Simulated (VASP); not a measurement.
# ZrO2 (Fm-3m) in VASP: density of states with PBE

Aim: the density of states of ZrO2 with PBE.

All numbers are computed with VASP 6.6.1; they aren't measurements. Logs are shortened: lines on timing, memory, paths and dates and some standing lists are left out, and cuts for length are marked.

**1. The structure**

Symmetry: Fm-3m, No. 225, cubic system. Conventional cell: a = 4.819 Å, b = 4.819 Å, c = 4.819 Å, α = 90.00°, β = 90.00°, γ = 90.00°. Zr (site symmetry m-3m) has 8 O at 2.09 Å as nearest neighbours. O (site symmetry -43m) is surrounded by 4 Zr at 2.09 Å.

The cell was built by a generator and needn't be a form met in nature.

**2. Density of states, PBE**

POSCAR reads:

```
ZrO2
1.0
    0.0000000000      2.4096470000      2.4096470000
    2.4096470000      0.0000000000      2.4096470000
    2.4096470000      2.4096470000      0.0000000000
Zr O
1 2
Direct
    0.0000000000      0.0000000000      0.0000000000
    0.2500000000      0.2500000000      0.2500000000
    0.7500000000      0.7500000000      0.7500000000
```

INCAR.step1 reads:

```
SYSTEM = ZrO2
PREC     = Accurate       ! precision mode
ENCUT    = 520            ! plane-wave cutoff, eV
EDIFF    = 1E-7           ! SCF threshold, eV
ISMEAR   = -1             ! smearing method
SIGMA    = 0.1            ! smearing width, eV
LREAL    = .False.        ! projectors in reciprocal space
LASPH    = .True.         ! aspherical terms in the spheres
NELM     = 80             ! most SCF steps
ALGO     = Fast           ! electronic algorithm
ISIF     = 2              ! what is computed and relaxed
LWAVE    = .False.        ! write WAVECAR
LCHARG   = .True.         ! write CHGCAR
LMAXMIX  = 4              ! l up to which the mixer works
GGA      = PE             ! functional
NBANDS   = 19             ! bands
```

KPOINTS.step1 reads:

```
Automatic mesh
0
Gamma
  9 9 9
  0 0 0
```

INCAR.step2 reads:

```
SYSTEM = ZrO2
PREC     = Accurate       ! precision mode
ENCUT    = 520            ! plane-wave cutoff, eV
EDIFF    = 1E-7           ! SCF threshold, eV
ISMEAR   = -5             ! smearing method
SIGMA    = 0.1            ! smearing width, eV
LREAL    = .False.        ! projectors in reciprocal space
LASPH    = .True.         ! aspherical terms in the spheres
NELM     = 80             ! most SCF steps
ALGO     = Fast           ! electronic algorithm
ISIF     = 2              ! what is computed and relaxed
LWAVE    = .False.        ! write WAVECAR
LCHARG   = .False.        ! write CHGCAR
LMAXMIX  = 4              ! l up to which the mixer works
GGA      = PE             ! functional
LORBIT   = 11             ! projections on sites
NBANDS   = 19             ! bands
NEDOS    = 2001           ! points of the DOS
ICHARG   = 11             ! starting density
```

KPOINTS.step2 reads:

```
Automatic mesh
0
Gamma
  14 14 14
  0 0 0
```

Potentials or basis: VASP PAW PBE potentials, release 64 (Zr_sv, O).

The run is started by

```sh
> cat potpaw_PBE.64/Zr_sv/POTCAR potpaw_PBE.64/O/POTCAR > POTCAR
> cp INCAR.step1 INCAR
> cp KPOINTS.step1 KPOINTS
> mpirun -np 1 vasp_std > vasp.out
> cp INCAR.step2 INCAR
> cp KPOINTS.step2 KPOINTS
> mpirun -np 1 vasp_std > vasp.out
```

OUTCAR:

```text
SYSTEM = ZrO2
   PREC = Accurate
   ENCUT = 520
   EDIFF = 1E-7
   ISMEAR = -5
   LREAL = .False.
   LASPH = .True.
   NELM = 80
   ISIF = 2
   GGA = PE
   LORBIT = 11
   ICHARG = 11

 ion  position               nearest neighbor table
   1  0.000  0.000  0.000-   3 2.09   3 2.09   3 2.09   2 2.09   3 2.09   2 2.09   2 2.09   2 2.09

   2  0.250  0.250  0.250-   1 2.09   1 2.09   1 2.09   1 2.09
   3  0.750  0.750  0.750-   1 2.09   1 2.09   1 2.09   1 2.09

  LATTYP: Found a face centered cubic cell.
 ALAT       =     4.8192940000

  Lattice vectors:

 A1 = (   0.0000000000,   2.4096470000,   2.4096470000)
 A2 = (   2.4096470000,   0.0000000000,   2.4096470000)
 A3 = (   2.4096470000,   2.4096470000,   0.0000000000)

Analysis of symmetry for initial positions (statically):
=====================================================================
 Subroutine PRICEL returns:
 Original cell was already a primitive cell.

 Routine SETGRP: Setting up the symmetry group for a
 face centered cubic supercell.

 Subroutine GETGRP returns: Found 48 space group operations
 (whereof 48 operations were pure point group operations)
 out of a pool of 48 trial point group operations.

The static configuration has the point symmetry O_h .

Analysis of symmetry for dynamics (positions and initial velocities):
=====================================================================
 Subroutine PRICEL returns:
 Original cell was already a primitive cell.

 Routine SETGRP: Setting up the symmetry group for a
 face centered cubic supercell.

 Subroutine GETGRP returns: Found 48 space group operations
 (whereof 48 operations were pure point group operations)
 out of a pool of 48 trial point group operations.

The dynamic configuration has the point symmetry O_h .

 Subroutine INISYM returns: Found 48 space group operations
 (whereof 48 operations are pure point group operations),
 and found     1 'primitive' translations

----------------------------------------------------------------------------------------

                                     Primitive cell

  volume of cell :      27.9827

  direct lattice vectors                    reciprocal lattice vectors
     0.000000000  2.409647000  2.409647000    -0.207499273  0.207499273  0.207499273
     2.409647000  0.000000000  2.409647000     0.207499273 -0.207499273  0.207499273
     2.409647000  2.409647000  0.000000000     0.207499273  0.207499273 -0.207499273

  length of vectors
     3.407755468  3.407755468  3.407755468     0.359399283  0.359399283  0.359399283

  position of ions in fractional coordinates (direct lattice)
     0.000000000  0.000000000  0.000000000
     0.250000000  0.250000000  0.250000000
     0.750000000  0.750000000  0.750000000

  ion indices of the primitive-cell ions
   primitive index   ion index
                 1           1
                 2           2
                 3           3

----------------------------------------------------------------------------------------

 KPOINTS: Automatic mesh

Automatic generation of k-mesh.
 Grid dimensions read from file:
 generate k-points for:   14   14   14

 Generating k-lattice:

  Cartesian coordinates                     Fractional coordinates (reciprocal lattice)
    -0.014821377  0.014821377  0.014821377     0.071428571  0.000000000  0.000000000
     0.014821377 -0.014821377  0.014821377     0.000000000  0.071428571  0.000000000
     0.014821377  0.014821377 -0.014821377     0.000000000  0.000000000  0.071428571

  Length of vectors
     0.025671377  0.025671377  0.025671377

  Shift w.r.t. Gamma in fractional coordinates (k-lattice)
     0.000000000  0.000000000  0.000000000

 TETIRR: Found    389 inequivalent tetrahedra from    16464

 Subroutine IBZKPT returns following result:
 ===========================================

 Found    104 irreducible k-points:

 Following reciprocal coordinates:
            Coordinates               Weight
  0.000000  0.000000  0.000000      1.000000
  0.071429  0.000000  0.000000      8.000000
  0.142857  0.000000  0.000000      8.000000
  0.214286  0.000000  0.000000      8.000000
  0.285714  0.000000  0.000000      8.000000
  0.357143  0.000000  0.000000      8.000000
[... 16 lines left out ...]
  0.214286  0.142857  0.000000     24.000000
  0.285714  0.142857  0.000000     24.000000
 [... further k-points ...]
   k-points           NKPTS =    104   k-points in BZ     NKDIM =    104   number of bands    NBANDS=     19
   number of dos      NEDOS =   2001   number of ions     NIONS =      3
   total plane-waves  NPLWV =  21952
   dimension x,y,z NGX =    28 NGY =   28 NGZ =   28
   dimension x,y,z NGXF=    56 NGYF=   56 NGZF=   56
   ions per type =               1   2
   NGX,Y,Z   is equivalent  to a cutoff of  13.66, 13.66, 13.66 a.u.
   NGXF,Y,Z  is equivalent  to a cutoff of  27.32, 27.32, 27.32 a.u.
 SYSTEM =  ZrO2
   PREC   = accura    normal or accurate (medium, high low for compatibility)
   ISTART =      0    job   : 0-new  1-cont  2-samecut
   ICHARG =     11    charge: 1-file 2-atom 10-const
   ISPIN  =      1    spin polarized calculation?
   LNONCOLLINEAR =      F non collinear calculations
   LSORBIT =      F    spin-orbit coupling
   LASPH  =      T    aspherical Exc in radial PAW
   ENCUT  =  520.0 eV  38.22 Ry    6.18 a.u.   6.34  6.34  6.34*2*pi/ulx,y,z
   NELM   =     80;   NELMIN=  2; NELMDL=  0     # of ELM steps
   EDIFF  = 0.1E-06   stopping-criterion for ELM
   LREAL  =      F    real-space projection
   EDIFFG = 0.1E-05   stopping-criterion for IOM
   NSW    =      0    number of steps for IOM
   IBRION =     -1    ionic relax: 0-MD 1-quasi-New 2-CG
   NFREE  =      0    steps in history (QN), initial steepest desc. (CG)
   ISIF   =      2    stress and relaxation
   ISYM   =      2    0-nonsym 1-usesym 2-fastsym
   POTIM  = 0.5000    time-step for ionic-motion
   TEBEG  =    0.0;   TEEND  =   0.0 temperature during run
   PSTRESS=    0.0 pullay stress
   NELECT =      24.0000    total number of electrons
   NUPDOWN=      -1.0000    fix difference up-down
   EMIN   =  10.00;   EMAX   =-10.00  energy-range for DOS
   EFERMI =   0.00;   METHOD = LEGACY
   ISMEAR =    -5;   SIGMA  =   0.10  broadening in eV -4-tet -1-fermi 0-gaus
   EFERMI_NEDOS =   21; number of points for ismear=-14 and -15
   IALGO  =     68    algorithm
   IMIX   =      4    mixing-type and parameters
     AMIX     =   0.40;   BMIX     =  1.00
     AMIX_MAG =   1.60;   BMIX_MAG =  1.00
  volume/ion in A,a.u.               =       9.33        62.95
  Fermi-wavevector in a.u.,A,eV,Ry     =   1.555423  2.939323 32.917124  2.419340
  Thomas-Fermi vector in A             =   2.659366
   LORBIT       =     11    0 simple, 1 ext, 2 COOP (PROOUT), +10 PAW based schemes
   GGA     = PE    functional components
   LHFCALC =     F    Hartree Fock is set to
   AEXX    =    0.0000 exact exchange contribution
   IVDW    =     0    specifies the selected vdW correction
   LEPSILON=     F    determine dielectric tensor
   LRPA    =     F    only Hartree local field effects (RPA)
 non-spin polarized calculation
 RMM-DIIS sequential band-by-band and
 Fermi weights with tetrahedron method with Bloechl corrections
  energy-cutoff  :      520.00
  volume of cell :       27.98
 maximum number of plane-waves:       769
 NGX is ok and might be reduce to    28

 number of electron      23.9999995 magnetization

 Free energy of the ion-electron system (eV)
  ---------------------------------------------------
  ext. energy  EPLUGINS =         0.00000000
  ---------------------------------------------------
  free energy    TOTEN  =       -27.63835196 eV

  energy without entropy =      -27.63835196  energy(sigma->0) =      -27.63835196

 E-fermi :   9.2374     XC(G=0): -12.6912

 val. band max:        9.2038294778   @ k =   0.5000   0.5000   0.0000
 cond. band min:      12.9801394075   @ k =   0.0000   0.0000   0.0000
 fundamental gap:      3.7763099297
 Fermi energy:         9.2374317976

 k-point     1 :       0.0000    0.0000    0.0000
  band No.  band energies     occupation
      1     -38.1522      2.00000
      2     -15.9696      2.00000
      3     -15.9696      2.00000
      4     -15.9696      2.00000
      5      -9.7784      2.00000
      6      -6.6234      2.00000
[... 11 lines left out ...]
     18      20.7139      0.00000
     19      25.0112      0.00000

 k-point     2 :       0.0714    0.0000    0.0000
  band No.  band energies     occupation
      1     -38.1468      2.00000
      2     -16.0568      2.00000
      3     -15.9765      2.00000
      4     -15.9765      2.00000
      5      -9.6527      2.00000
      6      -6.7059      2.00000
[... 11 lines left out ...]
     18      20.5986      0.00000
     19      24.9889      0.00000

 k-point     3 :       0.1429    0.0000    0.0000
  band No.  band energies     occupation
      1     -38.1316      2.00000
      2     -16.2862      2.00000
      3     -15.9960      2.00000
      4     -15.9960      2.00000
      5      -9.3262      2.00000
      6      -6.9065      2.00000
[... 11 lines left out ...]
     18      20.3064      0.00000
     19      24.8858      0.00000

 k-point     4 :       0.2143    0.0000    0.0000
  band No.  band energies     occupation
      1     -38.1095      2.00000
      2     -16.5863      2.00000
      3     -16.0239      2.00000
      4     -16.0239      2.00000
      5      -8.9361      2.00000
      6      -7.0978      2.00000
[... 11 lines left out ...]
     18      19.9588      0.00000
     19      24.5678      0.00000

 k-point     5 :       0.2857    0.0000    0.0000
  band No.  band energies     occupation
      1     -38.0849      2.00000
      2     -16.8868      2.00000
      3     -16.0546      2.00000
      4     -16.0546      2.00000
      5      -8.6826      2.00000
      6      -7.1053      2.00000
[... 11 lines left out ...]
     18      20.0496      0.00000
     19      24.4593      0.00000
[... 334 lines left out ...]
      2     -16.1786      2.00000
      3     -16.0076      2.00000
      4     -15.9801      2.00000
      5      -9.4580      2.00000
      6      -6.8299      2.00000
[... 11 lines left out ...]
     18      20.5547      0.00000
     19      24.9707      0.00000

 k-point    22 :       0.1429    0.1429    0.0000
  band No.  band energies     occupation
      1     -38.1248      2.00000
      2     -16.3257      2.00000
      3     -16.0366      2.00000
      4     -16.0366      2.00000
      5      -9.1512      2.00000
      6      -7.0258      2.00000
[... 11 lines left out ...]
     18      20.2653      0.00000
     19      25.0549      0.00000

 k-point    23 :       0.2143    0.1429    0.0000
  band No.  band energies     occupation
      1     -38.1082      2.00000
      2     -16.5255      2.00000
      3     -16.0714      2.00000
      4     -16.0700      2.00000
      5      -8.8064      2.00000
      6      -7.2213      2.00000
[... 11 lines left out ...]
     18      20.0301      0.00000
     19      25.2045      0.00000

 k-point    24 :       0.2857    0.1429    0.0000
  band No.  band energies     occupation
      1     -38.0867      2.00000
      2     -16.7671      2.00000
      3     -16.1231      2.00000
      4     -16.1036      2.00000
      5      -8.4457      2.00000
      6      -7.3659      2.00000
[... 11 lines left out ...]
     18      20.0993      0.00000
     19      25.1151      0.00000

 [... further k-points ...]

------------------------ aborting loop because EDIFF is reached ----------------------------------------

  FORCE on cell =-STRESS in cart. coord.  units (eV):
  Direction    XX          YY          ZZ          XY          YZ          ZX
  --------------------------------------------------------------------------------------
  -------------------------------------------------------------------------------------
  Total       10.8719027     10.8719027     10.8719027      0.0000000      0.0000000     -0.0000000
  in kB      622.4806644    622.4806644    622.4806644      0.0000000      0.0000000     -0.0000000
  external PRESSURE =     622.4806644 kB  Pullay stress =       0.0000000 kB

 VOLUME and BASIS-vectors are now :
 -----------------------------------------------------------------------------
  energy-cutoff  :      520.00
  volume of cell :       27.98
      direct lattice vectors                 reciprocal lattice vectors
     0.000000000  2.409647000  2.409647000    -0.207499273  0.207499273  0.207499273
     2.409647000  0.000000000  2.409647000     0.207499273 -0.207499273  0.207499273
     2.409647000  2.409647000  0.000000000     0.207499273  0.207499273 -0.207499273

 POSITION                                       TOTAL-FORCE (eV/Angst)
 -----------------------------------------------------------------------------------
      0.00000      0.00000      0.00000         0.000000      0.000000      0.000000
      1.20482      1.20482      1.20482        -0.000000      0.000000     -0.000000
      3.61447      3.61447      3.61447        -0.000000     -0.000000      0.000000
 -----------------------------------------------------------------------------------
    total drift:                               -0.000000      0.000000      0.000000

  FREE ENERGIE OF THE ION-ELECTRON SYSTEM (eV)
  ---------------------------------------------------
  free  energy   TOTEN  =       -27.6383519641 eV

  energy  without entropy=      -27.6383519641  energy(sigma->0) =      -27.63835196

 total charge

# of ion       s       p       d       tot
------------------------------------------
    1        2.204   6.111   1.557   9.871
    2        1.577   3.643   0.000   5.220
    3        1.577   3.643   0.000   5.220
--------------------------------------------------
tot          5.357  13.396   1.557  20.310
```

Run time: 48 s. Hardware: 1 thread of Intel Xeon 6975P-C (Granite Rapids), shared host; peak memory 0.18 GiB.

Results:

```yaml
Valence_electrons_inside_the_program's_atomic_spheres: Zr 9.87; O 5.22
```

Levels at points of the mesh, in eV from the valence-band top:
| k point | band 8 | band 9 | band 10 | band 11 | band 12 | band 13 | band 14 | band 15 | band 16 | band 17 |
| --- | --- | --- | --- | --- | --- | --- | --- | --- | --- | --- |
| (0.00, 0.00, 0.00) | -6.26 | -6.26 | -0.59 | -0.59 | -0.59 | 3.78 | 3.78 | 7.82 | 11.51 | 11.51 |
| (0.50, 0.00, 0.00) | -5.08 | -2.82 | -2.60 | -1.74 | -1.74 | 4.64 | 4.64 | 7.72 | 9.53 | 10.31 |
| (0.50, 0.50, 0.00) | -3.36 | -3.36 | -1.77 | -1.77 | 0.00 | 4.40 | 5.65 | 7.44 | 8.79 | 8.79 |

States per cell in windows of 0.5 eV (zero at the valence-band top; states under -8 eV left out):
```csv
from (eV),total,Zr1_d,O2_p,O3_p,Zr1_p,Zr1_s,O2_s
-8.0,0.00,0.00,0.00,0.00,0.00,0.00,0.00
-7.5,0.00,0.00,0.00,0.00,0.00,0.00,0.00
-7.0,0.07,0.01,0.01,0.01,0.00,0.00,0.00
-6.5,0.26,0.04,0.06,0.06,0.00,0.01,0.00
-6.0,0.85,0.17,0.20,0.20,0.02,0.02,0.00
-5.5,1.44,0.30,0.35,0.35,0.04,0.01,0.00
-5.0,0.95,0.16,0.25,0.25,0.02,0.02,0.00
-4.5,0.89,0.11,0.25,0.25,0.03,0.03,0.00
-4.0,0.93,0.10,0.27,0.27,0.02,0.03,0.00
-3.5,0.69,0.06,0.20,0.20,0.02,0.02,0.00
-3.0,0.73,0.06,0.22,0.22,0.02,0.01,0.01
-2.5,0.98,0.09,0.31,0.31,0.03,0.01,0.00
-2.0,1.08,0.09,0.36,0.36,0.02,0.01,0.00
-1.5,1.52,0.13,0.53,0.53,0.04,0.01,0.00
-1.0,1.39,0.06,0.51,0.51,0.03,0.00,0.00
-0.5,0.24,0.00,0.09,0.09,0.00,0.00,0.00
0.0,0.00,0.00,0.00,0.00,0.00,0.00,0.00
0.5,0.00,0.00,0.00,0.00,0.00,0.00,0.00
1.0,0.00,0.00,0.00,0.00,0.00,0.00,0.00
1.5,0.00,0.00,0.00,0.00,0.00,0.00,0.00
2.0,0.00,0.00,0.00,0.00,0.00,0.00,0.00
2.5,0.00,0.00,0.00,0.00,0.00,0.00,0.00
3.0,0.00,0.00,0.00,0.00,0.00,0.00,0.00
3.5,0.02,0.02,0.00,0.00,0.00,0.00,0.00
4.0,0.41,0.31,0.01,0.01,0.00,0.00,0.00
4.5,1.83,1.21,0.11,0.11,0.01,0.02,0.00
5.0,1.37,0.99,0.08,0.08,0.01,0.01,0.00
5.5,0.35,0.28,0.01,0.01,0.00,0.00,0.00
6.0,0.00,0.00,0.00,0.00,0.00,0.00,0.00
6.5,0.00,0.00,0.00,0.00,0.00,0.00,0.00
7.0,0.01,0.01,0.00,0.00,0.00,0.00,0.00
7.5,1.34,0.92,0.02,0.02,0.01,0.00,0.06
```

Caveat: the cell as given lies far from equilibrium.
